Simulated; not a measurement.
ZrTi3O8 on the sites of tetragonal HfO2 (relaxed group Pmm2): a relaxation of cell and atoms in a PAW code (PBEsol). It starts from the PBE relaxation's end cell.

```yaml
crystal:
  lattice:
    - [3.7992378696, 0.0, 0.0]
    - [0.0, 6.2227601512, 0.0]
    - [0.0, 0.0, 6.4264654931]
  atoms:
    - { symbol: Zr, position: [0.5, 0.0, 0.5643552644] }
    - { symbol: Ti, position: [0.0, 0.7473642207, -0.0718865304] }
    - { symbol: O, position: [0.5, 0.727555637, 0.4060247785] }
    - { symbol: O, position: [0.0, 0.0, 0.0820793899] }
    - { symbol: O, position: [0.0, 0.0, 0.6793099443] }
    - { symbol: O, position: [0.5, 0.7485584498, 0.834152281] }
    - { symbol: Ti, position: [0.5, 0.5, 0.5789361497] }
    - { symbol: Ti, position: [0.0, 0.2526357793, -0.0718865304] }
    - { symbol: O, position: [0.5, 0.272444363, 0.4060247785] }
    - { symbol: O, position: [0.0, 0.5, 0.0818170023] }
    - { symbol: O, position: [0.0, 0.5, 0.6769211912] }
    - { symbol: O, position: [0.5, 0.2514415502, 0.834152281] }
kpoints:
  mp_grid: { grid: [6, 4, 4] }
hamiltonian:
  xc: pbesol
scf:
  occupations: { method: fermi_dirac, width: 0.02 }
relax:
  f_tol: 0.005
  cell: {}
```

Of the 25 recorded frames of the trajectory, 13 are shown, each with fractional positions and then forces in eV/Å along x, y and z. Some frames, the last among them, repeat a geometry solved again on a basis re-selected at its cell; pressure is positive in compression.

Step 1: energy 0.0 meV/atom from step 1, largest force component 0.315 eV/Å, pressure -5.33 GPa; a = 3.799 Å, b = 6.223 Å, c = 6.426 Å, α = 90.00°, β = 90.00°, γ = 90.00°
```
Zr 0.5000 0.0000 0.5644     0.000   0.000   0.168
Ti 0.0000 0.7474 0.9281     0.000  -0.012  -0.090
O  0.5000 0.7276 0.4060     0.000  -0.032   0.303
O  0.0000 0.0000 0.0821     0.000   0.000  -0.313
O  0.0000 0.0000 0.6793     0.000   0.000   0.078
O  0.5000 0.7486 0.8342     0.000   0.002  -0.086
Ti 0.5000 0.5000 0.5789     0.000   0.000   0.038
Ti 0.0000 0.2526 0.9281     0.000   0.012  -0.090
O  0.5000 0.2724 0.4060     0.000   0.032   0.303
O  0.0000 0.5000 0.0818     0.000   0.000  -0.315
O  0.0000 0.5000 0.6769     0.000   0.000   0.089
O  0.5000 0.2514 0.8342     0.000  -0.002  -0.086
```

Step 2: energy -10.5 meV/atom from step 1, largest force component 0.185 eV/Å, pressure -0.35 GPa; a = 3.768 Å, b = 6.160 Å, c = 6.186 Å, α = 90.00°, β = 90.00°, γ = 90.00°
```
Zr 0.5000 0.0000 0.5594     0.000   0.000  -0.148
Ti 0.0000 0.7474 0.9333     0.000  -0.057   0.007
O  0.5000 0.7279 0.3942     0.000  -0.144   0.042
O  0.0000 0.0000 0.0939     0.000   0.000  -0.025
O  0.0000 0.0000 0.6779     0.000   0.000   0.185
O  0.5000 0.7491 0.8356     0.000  -0.050  -0.005
Ti 0.5000 0.5000 0.5739     0.000   0.000   0.029
Ti 0.0000 0.2526 0.9333     0.000   0.057   0.007
O  0.5000 0.2721 0.3942     0.000   0.144   0.042
O  0.0000 0.5000 0.0935     0.000   0.000  -0.179
O  0.0000 0.5000 0.6752     0.000   0.000   0.049
O  0.5000 0.2509 0.8356     0.000   0.050  -0.005
```

Step 3: energy -12.4 meV/atom from step 1, largest force component 0.186 eV/Å, pressure +0.64 GPa; a = 3.761 Å, b = 6.174 Å, c = 6.069 Å, α = 90.00°, β = 90.00°, γ = 90.00°
```
Zr 0.5000 0.0000 0.5551     0.000   0.000  -0.186
Ti 0.0000 0.7476 0.9358     0.000  -0.085   0.036
O  0.5000 0.7267 0.3895     0.000  -0.016  -0.045
O  0.0000 0.0000 0.0987     0.000   0.000   0.149
O  0.0000 0.0000 0.6783     0.000   0.000   0.036
O  0.5000 0.7490 0.8363     0.000  -0.018   0.019
Ti 0.5000 0.5000 0.5726     0.000   0.000   0.059
Ti 0.0000 0.2524 0.9358     0.000   0.085   0.036
O  0.5000 0.2733 0.3895     0.000   0.016  -0.045
O  0.0000 0.5000 0.0969     0.000   0.000  -0.030
O  0.0000 0.5000 0.6754     0.000   0.000  -0.048
O  0.5000 0.2510 0.8363     0.000   0.018   0.019
```

Step 4: energy -14.0 meV/atom from step 1, largest force component 0.169 eV/Å, pressure +0.78 GPa; a = 3.756 Å, b = 6.183 Å, c = 5.954 Å, α = 90.00°, β = 90.00°, γ = 90.00°
```
Zr 0.5000 0.0000 0.5488     0.000   0.000  -0.122
Ti 0.0000 0.7478 0.9397     0.000  -0.077  -0.001
O  0.5000 0.7253 0.3826     0.000   0.065  -0.037
O  0.0000 0.0000 0.1069     0.000   0.000   0.169
O  0.0000 0.0000 0.6773     0.000   0.000  -0.005
O  0.5000 0.7494 0.8376     0.000   0.000  -0.001
Ti 0.5000 0.5000 0.5704     0.000   0.000   0.095
Ti 0.0000 0.2522 0.9397     0.000   0.077  -0.001
O  0.5000 0.2747 0.3826     0.000  -0.065  -0.037
O  0.0000 0.5000 0.1022     0.000   0.000  -0.002
O  0.0000 0.5000 0.6747     0.000   0.000  -0.056
O  0.5000 0.2506 0.8376     0.000   0.000  -0.001
```

Task: How does the relaxation go on, and where does it end?

Result: The middle of the trajectory is left out here.
Step 5: energy -15.0 meV/atom from step 1, largest force component 0.079 eV/Å, pressure +0.11 GPa; a = 3.752 Å, b = 6.211 Å, c = 5.872 Å, α = 90.00°, β = 90.00°, γ = 90.00°
```
Zr 0.5000 0.0000 0.5428     0.000   0.000  -0.040
Ti 0.0000 0.7480 0.9428     0.000  -0.018  -0.005
O  0.5000 0.7241 0.3781     0.000   0.079  -0.020
O  0.0000 0.0000 0.1141     0.000   0.000   0.077
O  0.0000 0.0000 0.6766     0.000   0.000  -0.023
O  0.5000 0.7501 0.8380     0.000   0.002   0.014
Ti 0.5000 0.5000 0.5694     0.000   0.000   0.037
Ti 0.0000 0.2520 0.9428     0.000   0.018  -0.005
O  0.5000 0.2759 0.3781     0.000  -0.079  -0.020
O  0.0000 0.5000 0.1049     0.000   0.000   0.025
O  0.0000 0.5000 0.6743     0.000   0.000  -0.053
O  0.5000 0.2499 0.8380     0.000  -0.002   0.014
```

Step 6: energy -15.8 meV/atom from step 1, largest force component 0.023 eV/Å, pressure +0.10 GPa; a = 3.745 Å, b = 6.222 Å, c = 5.804 Å, α = 90.00°, β = 90.00°, γ = 90.00°
```
Zr 0.5000 0.0000 0.5387     0.000   0.000  -0.024
Ti 0.0000 0.7482 0.9456     0.000   0.014   0.009
O  0.5000 0.7240 0.3737     0.000   0.005   0.004
O  0.0000 0.0000 0.1203     0.000   0.000   0.018
O  0.0000 0.0000 0.6762     0.000   0.000   0.011
O  0.5000 0.7503 0.8387     0.000  -0.005   0.000
Ti 0.5000 0.5000 0.5674     0.000   0.000  -0.004
Ti 0.0000 0.2518 0.9456     0.000  -0.014   0.009
O  0.5000 0.2760 0.3737     0.000  -0.005   0.004
O  0.0000 0.5000 0.1083     0.000   0.000  -0.015
O  0.0000 0.5000 0.6730     0.000   0.000  -0.013
O  0.5000 0.2497 0.8387     0.000   0.005   0.000
```

Step 19: energy -14.2 meV/atom from step 1, largest force component 0.004 eV/Å, pressure -0.12 GPa; a = 3.713 Å, b = 6.277 Å, c = 5.626 Å, α = 90.00°, β = 90.00°, γ = 90.00°
```
Zr 0.5000 0.0000 0.5265     0.000   0.000   0.001
Ti 0.0000 0.7491 0.9539     0.000   0.000  -0.002
O  0.5000 0.7226 0.3623     0.000   0.001  -0.003
O  0.0000 0.0000 0.1378     0.000   0.000   0.002
O  0.0000 0.0000 0.6771     0.000   0.000   0.001
O  0.5000 0.7516 0.8392     0.000   0.000   0.001
Ti 0.5000 0.5000 0.5620     0.000   0.000   0.004
Ti 0.0000 0.2509 0.9539     0.000   0.000  -0.002
O  0.5000 0.2774 0.3623     0.000  -0.001  -0.003
O  0.0000 0.5000 0.1146     0.000   0.000   0.000
O  0.0000 0.5000 0.6710     0.000   0.000  -0.001
O  0.5000 0.2484 0.8392     0.000   0.000   0.001
```

Step 20: energy -14.9 meV/atom from step 1, largest force component 0.017 eV/Å, pressure +0.20 GPa; a = 3.700 Å, b = 6.299 Å, c = 5.558 Å, α = 90.00°, β = 90.00°, γ = 90.00°
```
Zr 0.5000 0.0000 0.5220     0.000   0.000  -0.004
Ti 0.0000 0.7494 0.9571     0.000  -0.001   0.006
O  0.5000 0.7221 0.3579     0.000   0.013  -0.011
O  0.0000 0.0000 0.1443     0.000   0.000   0.016
O  0.0000 0.0000 0.6776     0.000   0.000   0.004
O  0.5000 0.7521 0.8392     0.000  -0.005  -0.009
Ti 0.5000 0.5000 0.5599     0.000   0.000   0.017
Ti 0.0000 0.2506 0.9571     0.000   0.001   0.006
O  0.5000 0.2779 0.3579     0.000  -0.013  -0.011
O  0.0000 0.5000 0.1171     0.000   0.000   0.000
O  0.0000 0.5000 0.6705     0.000   0.000  -0.007
O  0.5000 0.2479 0.8392     0.000   0.005  -0.009
```

Step 21: energy -14.7 meV/atom from step 1, largest force component 0.014 eV/Å, pressure -0.12 GPa; a = 3.703 Å, b = 6.298 Å, c = 5.576 Å, α = 90.00°, β = 90.00°, γ = 90.00°
```
Zr 0.5000 0.0000 0.5231     0.000   0.000  -0.002
Ti 0.0000 0.7493 0.9565     0.000   0.013   0.004
O  0.5000 0.7224 0.3589     0.000  -0.010   0.005
O  0.0000 0.0000 0.1430     0.000   0.000  -0.014
O  0.0000 0.0000 0.6777     0.000   0.000   0.003
O  0.5000 0.7519 0.8391     0.000  -0.004   0.002
Ti 0.5000 0.5000 0.5602     0.000   0.000  -0.003
Ti 0.0000 0.2507 0.9565     0.000  -0.013   0.004
O  0.5000 0.2776 0.3589     0.000   0.010   0.005
O  0.0000 0.5000 0.1164     0.000   0.000  -0.004
O  0.0000 0.5000 0.6705     0.000   0.000  -0.003
O  0.5000 0.2481 0.8391     0.000   0.004   0.002
```

Step 22: energy -14.8 meV/atom from step 1, largest force component 0.004 eV/Å, pressure +0.01 GPa; a = 3.703 Å, b = 6.295 Å, c = 5.576 Å, α = 90.00°, β = 90.00°, γ = 90.00°
```
Zr 0.5000 0.0000 0.5231     0.000   0.000  -0.001
Ti 0.0000 0.7494 0.9565     0.000   0.000   0.000
O  0.5000 0.7223 0.3590     0.000   0.003  -0.001
O  0.0000 0.0000 0.1429     0.000   0.000   0.001
O  0.0000 0.0000 0.6777     0.000   0.000   0.000
O  0.5000 0.7519 0.8391     0.000   0.000   0.000
Ti 0.5000 0.5000 0.5603     0.000   0.000   0.004
Ti 0.0000 0.2506 0.9565     0.000   0.000   0.000
O  0.5000 0.2777 0.3590     0.000  -0.003  -0.001
O  0.0000 0.5000 0.1164     0.000   0.000  -0.002
O  0.0000 0.5000 0.6705     0.000   0.000  -0.002
O  0.5000 0.2481 0.8391     0.000   0.000   0.000
```

Step 23: energy -14.4 meV/atom from step 1, largest force component 0.004 eV/Å, pressure -0.02 GPa; a = 3.703 Å, b = 6.295 Å, c = 5.576 Å, α = 90.00°, β = 90.00°, γ = 90.00°
```
Zr 0.5000 0.0000 0.5231     0.000   0.000  -0.001
Ti 0.0000 0.7494 0.9565     0.000   0.000   0.000
O  0.5000 0.7223 0.3590     0.000   0.003  -0.001
O  0.0000 0.0000 0.1429     0.000   0.000   0.002
O  0.0000 0.0000 0.6777     0.000   0.000   0.000
O  0.5000 0.7519 0.8391     0.000   0.000   0.000
Ti 0.5000 0.5000 0.5603     0.000   0.000   0.004
Ti 0.0000 0.2506 0.9565     0.000   0.000   0.000
O  0.5000 0.2777 0.3590     0.000  -0.003  -0.001
O  0.0000 0.5000 0.1164     0.000   0.000  -0.002
O  0.0000 0.5000 0.6705     0.000   0.000  -0.002
O  0.5000 0.2481 0.8391     0.000   0.000   0.000
```

Step 24: energy -14.5 meV/atom from step 1, largest force component 0.005 eV/Å, pressure -0.01 GPa; a = 3.700 Å, b = 6.303 Å, c = 5.559 Å, α = 90.00°, β = 90.00°, γ = 90.00°
```
Zr 0.5000 0.0000 0.5219     0.000   0.000   0.001
Ti 0.0000 0.7494 0.9573     0.000   0.004   0.003
O  0.5000 0.7222 0.3579     0.000   0.005  -0.003
O  0.0000 0.0000 0.1445     0.000   0.000   0.000
O  0.0000 0.0000 0.6779     0.000   0.000  -0.001
O  0.5000 0.7520 0.8391     0.000  -0.002   0.000
Ti 0.5000 0.5000 0.5598     0.000   0.000   0.004
Ti 0.0000 0.2506 0.9573     0.000  -0.004   0.003
O  0.5000 0.2778 0.3579     0.000  -0.005  -0.003
O  0.0000 0.5000 0.1169     0.000   0.000  -0.001
O  0.0000 0.5000 0.6704     0.000   0.000  -0.004
O  0.5000 0.2480 0.8391     0.000   0.002   0.000
```

Step 25: energy -14.3 meV/atom from step 1, largest force component 0.005 eV/Å, pressure -0.01 GPa; a = 3.700 Å, b = 6.303 Å, c = 5.559 Å, α = 90.00°, β = 90.00°, γ = 90.00°
```
Zr 0.5000 0.0000 0.5219     0.000   0.000   0.001
Ti 0.0000 0.7494 0.9573     0.000   0.004   0.003
O  0.5000 0.7222 0.3579     0.000   0.005  -0.003
O  0.0000 0.0000 0.1445     0.000   0.000   0.000
O  0.0000 0.0000 0.6779     0.000   0.000   0.000
O  0.5000 0.7520 0.8391     0.000  -0.002   0.000
Ti 0.5000 0.5000 0.5598     0.000   0.000   0.004
Ti 0.0000 0.2506 0.9573     0.000  -0.004   0.003
O  0.5000 0.2778 0.3579     0.000  -0.005  -0.003
O  0.0000 0.5000 0.1169     0.000   0.000  -0.001
O  0.0000 0.5000 0.6704     0.000   0.000  -0.004
O  0.5000 0.2480 0.8391     0.000   0.002   0.000
```

The walk took 21 steps, besides SCFs solved again on a fresh basis, and changed the volume by -14.7 %. The last SCF, on a fresh basis, lies 14.3 meV an atom below the first. Final cell: it is orthorhombic, Pmm2 (No. 25); a = 3.700 Å, b = 6.303 Å, c = 5.559 Å in the conventional setting, 10.80 Å³ an atom. Zr has 6 O at 1.97–2.36 Å; Ti has 6 O at 1.81–2.24 Å; O has 1 Ti at 1.79 Å and 1 Zr at 1.97 Å; O has 2 Ti at 1.89 Å; O has 2 Zr at 2.04 Å and 2 Ti at 2.22 Å; O has 3 Ti at 1.96–2.22 Å and 1 Zr at 2.36 Å; Ti has 6 O at 1.79–2.22 Å; O has 2 Ti at 1.81 Å (further sites aren't listed).

Task: What wall time did it need on 1 × NVIDIA H100 80GB HBM3 with 2 threads of AMD EPYC 7R13 Processor (Zen 3), on a shared host, load about 1.6 per core, and what peak of host memory did it reach?

Result: About 3.2 min, with a peak of 1.2 GiB.

The structure was generated, not taken from experiment, and needn't be the ground state; spin polarisation is off.
